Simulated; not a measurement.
Molecular dynamics on a 2×2×2 supercell (24 atoms) of PbO2 (fluorite), relaxed with r2SCAN. Forces come from PBEsol: Langevin thermostat and barostat (NPT), 600 K, steps of 1 fs. Classical nuclei, no spin polarisation; a few dozen steps show the first response, not equilibrium. The structure comes from a prototype and may be hypothetical.

```yaml
crystal:
  lattice:
    - [0.0, 5.3163399384, 5.3163399384]
    - [5.3163399384, 0.0, 5.3163399384]
    - [5.3163399384, 5.3163399384, 0.0]
  atoms:
    - { symbol: Pb, position: [0.0, 0.0, 0.0] }
    - { symbol: O, position: [0.125, 0.125, 0.125] }
    - { symbol: O, position: [0.375, 0.375, 0.375] }
    - { symbol: Pb, position: [0.0, 0.0, 0.5] }
    - { symbol: O, position: [0.125, 0.125, 0.625] }
    - { symbol: O, position: [0.375, 0.375, 0.875] }
    - { symbol: Pb, position: [0.0, 0.5, 0.0] }
    - { symbol: O, position: [0.125, 0.625, 0.125] }
    - { symbol: O, position: [0.375, 0.875, 0.375] }
    - { symbol: Pb, position: [0.0, 0.5, 0.5] }
    - { symbol: O, position: [0.125, 0.625, 0.625] }
    - { symbol: O, position: [0.375, 0.875, 0.875] }
    - { symbol: Pb, position: [0.5, 0.0, 0.0] }
    - { symbol: O, position: [0.625, 0.125, 0.125] }
    - { symbol: O, position: [0.875, 0.375, 0.375] }
    - { symbol: Pb, position: [0.5, 0.0, 0.5] }
    - { symbol: O, position: [0.625, 0.125, 0.625] }
    - { symbol: O, position: [0.875, 0.375, 0.875] }
    - { symbol: Pb, position: [0.5, 0.5, 0.0] }
    - { symbol: O, position: [0.625, 0.625, 0.125] }
    - { symbol: O, position: [0.875, 0.875, 0.375] }
    - { symbol: Pb, position: [0.5, 0.5, 0.5] }
    - { symbol: O, position: [0.625, 0.625, 0.625] }
    - { symbol: O, position: [0.875, 0.875, 0.875] }
kpoints:
  mp_grid: { grid: [2, 2, 2] }
hamiltonian:
  xc: pbesol
scf:
  occupations: { method: fermi_dirac, width: 0.052 }
md:
  ensemble: npt_langevin
  temperature: 600
  timestep: 1.0
  n_steps: 40
  initial_velocities: maxwell_boltzmann
  seed: 3219
```

Run as `dft run input.yaml --threads 4 --pin off --max-ram 3686MiB --backend cpu --events-out ev --progress --plain --runs-dir out`. It took 5.7 min on 4 threads of Arm Neoverse N1 (shared host); peak host memory 1.4 GiB.

```
step  t (fs)  T (K)  free energy F from step 0 (meV/atom)  kinetic energy (meV/atom)  pressure (GPa)  volume (Å³/atom)  largest force (eV/Å)
   0       0    575                                   0.0                       74.3            1.58             12.52                  0.00
   1       1    587                                   0.2                       75.9            1.60             12.52                  0.16
   2       2    600                                   1.0                       77.5            1.61             12.52                  0.33
   3       3    583                                   2.1                       75.4            1.60             12.53                  0.49
   4       4    549                                   3.7                       70.9            1.57             12.53                  0.66
   5       5    562                                   5.6                       72.6            1.62             12.54                  0.81
   6       6    545                                   7.9                       70.4            1.64             12.54                  0.96
   7       7    521                                  10.5                       67.4            1.66             12.55                  1.12
   8       8    489                                  13.2                       63.2            1.67             12.56                  1.26
   9       9    467                                  16.0                       60.4            1.70             12.56                  1.40
  10      10    467                                  19.0                       60.3            1.73             12.57                  1.53
  11      11    446                                  21.8                       57.7            1.72             12.58                  1.64
  12      12    417                                  24.3                       53.9            1.69             12.59                  1.73
  13      13    403                                  26.5                       52.0            1.67             12.61                  1.81
  14      14    389                                  28.6                       50.3            1.62             12.62                  1.88
  15      15    396                                  30.3                       51.2            1.58             12.63                  1.93
  16      16    373                                  31.7                       48.2            1.49             12.65                  1.96
  17      17    349                                  32.8                       45.2            1.37             12.66                  1.96
  18      18    373                                  33.4                       48.2            1.27             12.68                  1.95
  19      19    357                                  33.7                       46.2            1.11             12.70                  1.94
  20      20    368                                  33.6                       47.6            0.97             12.72                  1.96
  21      21    391                                  33.1                       50.5            0.84             12.73                  1.96
  22      22    386                                  32.2                       49.9            0.68             12.75                  1.95
  23      23    397                                  30.9                       51.3            0.56             12.76                  1.92
  24      24    405                                  29.5                       52.3            0.44             12.77                  1.87
  25      25    444                                  27.9                       57.4            0.34             12.79                  1.81
  26      26    468                                  26.2                       60.5            0.19             12.80                  1.74
  27      27    478                                  24.6                       61.7            0.00             12.82                  1.66
  28      28    488                                  23.2                       63.1           -0.19             12.84                  1.58
  29      29    488                                  22.2                       63.0           -0.39             12.86                  1.50
  30      30    524                                  21.5                       67.7           -0.50             12.88                  1.42
  31      31    511                                  21.2                       66.0           -0.63             12.89                  1.35
  32      32    532                                  21.1                       68.8           -0.70             12.91                  1.28
  33      33    529                                  21.3                       68.3           -0.78             12.92                  1.46
  34      34    556                                  21.7                       71.9           -0.81             12.94                  1.65
  35      35    567                                  22.4                       73.3           -0.85             12.95                  1.82
  36      36    568                                  23.1                       73.5           -0.89             12.97                  1.96
  37      37    579                                  23.8                       74.8           -0.90             12.98                  2.07
  38      38    634                                  24.3                       81.9           -0.84             12.99                  2.16
  39      39    619                                  24.6                       80.0           -0.84             13.00                  2.21
  40      40    649                                  24.6                       84.0           -0.79             13.01                  2.21
```

The temperature starts at 575 K, is lowest at step 17 (349 K, 17 fs) and ends at 649 K. The atoms start on their lattice sites with kinetic energy alone, so much of it first passes into potential energy.

Positions (Å) and forces (eV/Å) at step 40:
```
cell (Å): 0.000 5.385 5.385; 5.385 0.000 5.385; 5.385 5.385 0.000
Pb  -0.022   0.001   0.063     0.317  -1.041  -0.285
O    1.107   1.149   1.441     0.357  -0.244   0.489
O    4.096   3.870   4.184     0.575  -0.081  -0.151
Pb   2.692   2.630  -0.014    -0.748   1.273  -0.603
O    4.108   4.119   1.424    -0.045   0.365   0.873
O    6.877   6.820   4.087    -0.314  -0.220  -0.454
Pb   2.782   0.017   2.745     0.080  -0.043  -0.483
O    4.257   1.172   4.044    -0.848  -0.070  -1.306
O    6.758   3.779   6.651     0.005   0.390  -0.054
Pb   5.407   2.727   2.725    -0.187  -0.228  -0.262
O    6.923   4.031   3.910    -0.434   1.191   0.320
O    9.236   6.758   6.634    -0.522   0.270   0.446
Pb   0.011   2.697   2.686     0.376   0.079  -0.108
O    1.521   4.132   3.983    -0.575   0.563  -0.086
O    3.819   6.868   6.602     0.759  -1.347   1.583
Pb   2.678   5.454   2.668    -0.256  -0.778  -0.320
O    4.109   6.610   3.995    -0.063  -0.267  -1.070
O    6.820   9.265   6.708    -0.720   0.029   0.070
Pb   2.590   2.679   5.445     0.989   0.108  -0.473
O    4.075   4.031   6.823     0.002   1.050   0.524
O    6.790   6.886   9.418     0.369  -0.494  -0.093
Pb   5.311   5.407   5.261     0.593  -1.296   0.926
O    6.459   6.471   6.713     0.193   0.399   0.753
O    9.620   9.161   9.632     0.097   0.393  -0.237
```
